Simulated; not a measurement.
Input

```yaml
crystal:
  lattice:
    - [3.6986015564, 0.0, 0.0]
    - [-1.8493007782, 3.2030829063, 0.0]
    - [0.0, 0.0, 12.3365483185]
  atoms:
    - { symbol: Pr, position: [0.0, 0.0, 0.0], spin: 2.366 }
    - { symbol: Pr, position: [0.0, 0.0, 0.5], spin: 2.366 }
    - { symbol: Pr, position: [0.3333333333, 0.6666666667, 0.75], spin: -2.376 }
    - { symbol: Pr, position: [0.6666666667, 0.3333333333, 0.25], spin: -2.376 }
hamiltonian:
  xc: blyp
  pseudopotentials:
    kind: paw
    paw:
      Pr: "pseudopotentials/Pr.paw"
basis:
  ecutwfc: 420
  fft_grid_basis: typed
kpoints:
  mp_grid: { grid: [13, 13, 4], shift: [0, 0, 0] }
magnetization:
  spin_polarized: true
scf:
  occupations: { method: fermi_dirac, width: 0.05 }
```

and its output:

```
band count auto-derived: 59 (N_el = 52.0; filled up to band 26; 37 by the electrons, moments and atoms)
Engine: dft, x86_64-unknown-linux-gnu
Pseudopotentials: kind: paw
Pseudopotential: Pr, paw, valence charge 13, recommended cutoff 420 eV (normal) 
Functional definition: BLYP
  parameter beta = 0.0042
  parameter a = 0.04918
  parameter b = 0.132
  parameter c = 0.2533
  parameter d = 0.349
  exchange = b88_x(beta = beta)
  correlation = lyp_c(a = a, b = b, c = c, d = d)
Crystal: 4 atoms, lattice volume = 146.150 Å³
Basis set: ecut = 420 eV, 2861 PW (Γ), exchange–correlation on 50×50×180 points (8 copies of the dense FFT grid, shifted against one another)
Bands: 59, of which v1, the nominal top of the filled ones, is band 26 counted from 1 (25 counted from 0)
Symmetry: 24 space group operations
Space group: P63/mmc (ITA 194), of the structure as read, at distance tolerance 5.3e-5 Å
Magnetic group: BNS 194.263 (UNI 1493), of the structure as read, at distance tolerance 5.3e-5 Å
k-points: 63 of 676
Non-local potential: Pr, projectors of the file, l = 0: 3, l = 1: 2, l = 2: 2, l = 3: 3
PAW form: soft (Blöchl's): semilocal exchange-correlation on the pseudo side does not see the compensation charge
PAW frozen core: Pr, regenerated for the run's functional, and the local potential with it (the file was generated under x = pbe(κ = 0.804, μ = 0.2195149727645171), c = pbe(β = 0.06672455060314922))
PAW one-centre angular grid: Pr, 590 points (default); XC on 64 Gauss nodes
Initial density: superposition of atomic densities (chi_scale 0.1, normalization cell)
Starting moments: Σ|m| = 9.484 μB on 4 of 4 sites
Initial wavefunctions: pseudopotential atomic-orbital guess
Functional: x = b88, c = lyp
iter 1 solved again at ethr=2.50e-4 eV; its pass at ethr=3.10e-3 eV (dr2=1.30e-1 eV) is discarded
SCF iter   1: F=—  HF=-27813.551956 eV  |F-HF|=—  |Δ(HF+E_count)|=         —  Δρ=3.14e-2 (↑3.14e-2 ↓3.14e-2)  dr2=1.32e-1  dr2_m=1.28e0  M=-0.081 μB ∫|m|=8.997 μB  β_m=0.30  ethr=2.50e-4  ⟨swp⟩=2.1  Hψ=31977  notcnv=0
...
SCF iter  12: F=—  HF=-27816.419130 eV  |F-HF|=—  |Δ(HF+E_count)|=   1.63e-5  Δρ=5.05e-5 (↑1.29e-5 ↓5.05e-5)  dr2=4.84e-6  dr2_m=9.25e-7  M=-0.038 μB ∫|m|=10.036 μB  ethr=3.39e-9  ⟨swp⟩=1.1  Hψ=57255  notcnv=0
SCF iter  13: F=—  HF=-27816.419131 eV  |F-HF|=—  |Δ(HF+E_count)|=   2.68e-7  Δρ=1.71e-5 (↑6.15e-6 ↓1.71e-5)  dr2=1.30e-6  dr2_m=9.32e-8  M=-0.039 μB ∫|m|=10.037 μB  ethr=1.61e-8  ⟨swp⟩=1.0  Hψ=46116  notcnv=0
SCF iter  14: F=—  HF=-27816.419139 eV  |F-HF|=—  |Δ(HF+E_count)|=   8.56e-6  Δρ=1.83e-5 (↑1.70e-5 ↓1.83e-5)  dr2=4.10e-6  dr2_m=1.71e-7  M=-0.038 μB ∫|m|=10.037 μB  ethr=3.34e-9  ⟨swp⟩=1.0  Hψ=56048  notcnv=0
SCF iter  15: F=—  HF=-27816.419146 eV  |F-HF|=—  |Δ(HF+E_count)|=   7.08e-6  Δρ=1.37e-5 (↑1.13e-5 ↓1.37e-5)  dr2=2.96e-6  dr2_m=6.55e-8  M=-0.038 μB ∫|m|=10.037 μB  ethr=9.30e-9  ⟨swp⟩=1.0  Hψ=48911  notcnv=0
SCF iter  16: F=—  HF=-27816.419152 eV  |F-HF|=—  |Δ(HF+E_count)|=   5.71e-6  Δρ=1.33e-5 (↑1.15e-5 ↓1.33e-5)  dr2=2.83e-6  dr2_m=7.12e-8  M=-0.038 μB ∫|m|=10.037 μB  ethr=6.36e-9  ⟨swp⟩=1.0  Hψ=54757  notcnv=0
SCF iter  17: F=—  HF=-27816.419157 eV  |F-HF|=—  |Δ(HF+E_count)|=   5.49e-6  Δρ=1.22e-5 (↑1.08e-5 ↓1.22e-5)  dr2=2.74e-6  dr2_m=5.47e-8  M=-0.038 μB ∫|m|=10.037 μB  ethr=6.09e-9  ⟨swp⟩=1.0  Hψ=54288  notcnv=0
SCF iter  18: F=—  HF=-27816.419162 eV  |F-HF|=—  |Δ(HF+E_count)|=   4.90e-6  Δρ=1.14e-5 (↑9.96e-6 ↓1.14e-5)  dr2=2.54e-6  dr2_m=4.35e-8  M=-0.038 μB ∫|m|=10.037 μB  ethr=5.79e-9  ⟨swp⟩=1.0  Hψ=54702  notcnv=0
SCF iter  19: F=—  HF=-27816.419167 eV  |F-HF|=—  |Δ(HF+E_count)|=   4.45e-6  Δρ=1.51e-5 (↑1.25e-5 ↓1.51e-5)  dr2=3.24e-6  dr2_m=9.17e-8  M=-0.038 μB ∫|m|=10.037 μB  ethr=5.30e-9  ⟨swp⟩=1.0  Hψ=54020  notcnv=0
SCF iter  20: F=—  HF=-27816.419171 eV  |F-HF|=—  |Δ(HF+E_count)|=   3.83e-6  Δρ=1.01e-5 (↑8.10e-6 ↓1.01e-5)  dr2=1.86e-6  dr2_m=2.77e-8  M=-0.038 μB ∫|m|=10.037 μB  ethr=7.05e-9  ⟨swp⟩=1.0  Hψ=46891  notcnv=0
SCF iter  21: F=—  HF=-27816.419174 eV  |F-HF|=—  |Δ(HF+E_count)|=   3.47e-6  Δρ=9.84e-6 (↑8.11e-6 ↓9.84e-6)  dr2=1.92e-6  dr2_m=2.67e-8  M=-0.038 μB ∫|m|=10.037 μB  ethr=3.89e-9  ⟨swp⟩=1.0  Hψ=53931  notcnv=0
SCF iter  22: F=—  HF=-27816.419177 eV  |F-HF|=—  |Δ(HF+E_count)|=   3.15e-6  Δρ=1.18e-5 (↑1.01e-5 ↓1.18e-5)  dr2=2.56e-6  dr2_m=4.95e-8  M=-0.038 μB ∫|m|=10.038 μB  ethr=3.98e-9  ⟨swp⟩=1.0  Hψ=51861  notcnv=0
SCF iter  23: F=—  HF=-27816.419180 eV  |F-HF|=—  |Δ(HF+E_count)|=   2.85e-6  Δρ=8.70e-6 (↑8.52e-6 ↓8.70e-6)  dr2=1.28e-6  dr2_m=2.54e-8  M=-0.038 μB ∫|m|=10.038 μB  ethr=5.41e-9  ⟨swp⟩=1.0  Hψ=46122  notcnv=0
SCF iter  24: F=—  HF=-27816.419183 eV  |F-HF|=—  |Δ(HF+E_count)|=   2.51e-6  Δρ=9.54e-6 (↑7.84e-6 ↓9.54e-6)  dr2=1.15e-6  dr2_m=2.75e-8  M=-0.038 μB ∫|m|=10.038 μB  ethr=2.73e-9  ⟨swp⟩=1.0  Hψ=54203  notcnv=0
SCF iter  25: F=—  HF=-27816.419185 eV  |F-HF|=—  |Δ(HF+E_count)|=   2.10e-6  Δρ=9.56e-6 (↑6.60e-6 ↓9.56e-6)  dr2=9.44e-7  dr2_m=2.56e-8  M=-0.038 μB ∫|m|=10.038 μB  ethr=2.53e-9  ⟨swp⟩=1.0  Hψ=50750  notcnv=0
SCF iter  26: F=—  HF=-27816.419186 eV  |F-HF|=—  |Δ(HF+E_count)|=   1.67e-6  Δρ=7.89e-6 (↑5.67e-6 ↓7.89e-6)  dr2=3.67e-7  dr2_m=2.19e-8  M=-0.038 μB ∫|m|=10.038 μB  ethr=2.11e-9  ⟨swp⟩=1.0  Hψ=54247  notcnv=0
SCF iter  27: F=—  HF=-27816.419191 eV  |F-HF|=—  |Δ(HF+E_count)|=   5.01e-6  Δρ=1.91e-5 (↑1.90e-5 ↓1.91e-5)  dr2=1.92e-6  dr2_m=2.24e-7  M=-0.037 μB ∫|m|=10.038 μB  ethr=9.23e-10  ⟨swp⟩=1.0  Hψ=55412  notcnv=0
SCF iter  28: F=—  HF=-27816.419193 eV  |F-HF|=—  |Δ(HF+E_count)|=   1.08e-6  Δρ=1.13e-5 (↑1.13e-5 ↓3.87e-6)  dr2=1.63e-7  dr2_m=3.69e-8  M=-0.038 μB ∫|m|=10.038 μB  ethr=5.57e-9  ⟨swp⟩=1.0  Hψ=46116  notcnv=0
SCF iter  29: F=—  HF=-27816.419193 eV  |F-HF|=—  |Δ(HF+E_count)|=   8.88e-7  Δρ=1.44e-5 (↑1.44e-5 ↓1.12e-5)  dr2=8.28e-7  dr2_m=9.89e-8  M=-0.037 μB ∫|m|=10.038 μB  ethr=7.27e-10  ⟨swp⟩=1.0  Hψ=56375  notcnv=0
SCF iter  30: F=—  HF=-27816.419194 eV  |F-HF|=—  |Δ(HF+E_count)|=   8.05e-7  Δρ=1.31e-5 (↑1.31e-5 ↓9.57e-6)  dr2=6.35e-7  dr2_m=7.78e-8  M=-0.037 μB ∫|m|=10.038 μB  ethr=2.46e-9  ⟨swp⟩=1.0  Hψ=46118  notcnv=0
SCF iter  31: F=—  HF=-27816.419195 eV  |F-HF|=—  |Δ(HF+E_count)|=   7.47e-7  Δρ=9.70e-6 (↑9.70e-6 ↓3.18e-6)  dr2=1.30e-7  dr2_m=2.78e-8  M=-0.038 μB ∫|m|=10.038 μB  ethr=1.92e-9  ⟨swp⟩=1.0  Hψ=46118  notcnv=0
SCF iter  32: F=—  HF=-27816.419196 eV  |F-HF|=—  |Δ(HF+E_count)|=   7.24e-7  Δρ=1.64e-5 (↑1.64e-5 ↓1.43e-5)  dr2=1.24e-6  dr2_m=1.47e-7  M=-0.037 μB ∫|m|=10.038 μB  ethr=5.53e-10  ⟨swp⟩=1.0  Hψ=56115  notcnv=0
```

The run was cut off at its time limit.

The f occupation was not exhaustively searched.

Timing: the run behind this (4 atoms in its input) was stopped at its time limit after 48 min of wall time on 4 threads (processor not recorded). The program was a development build.
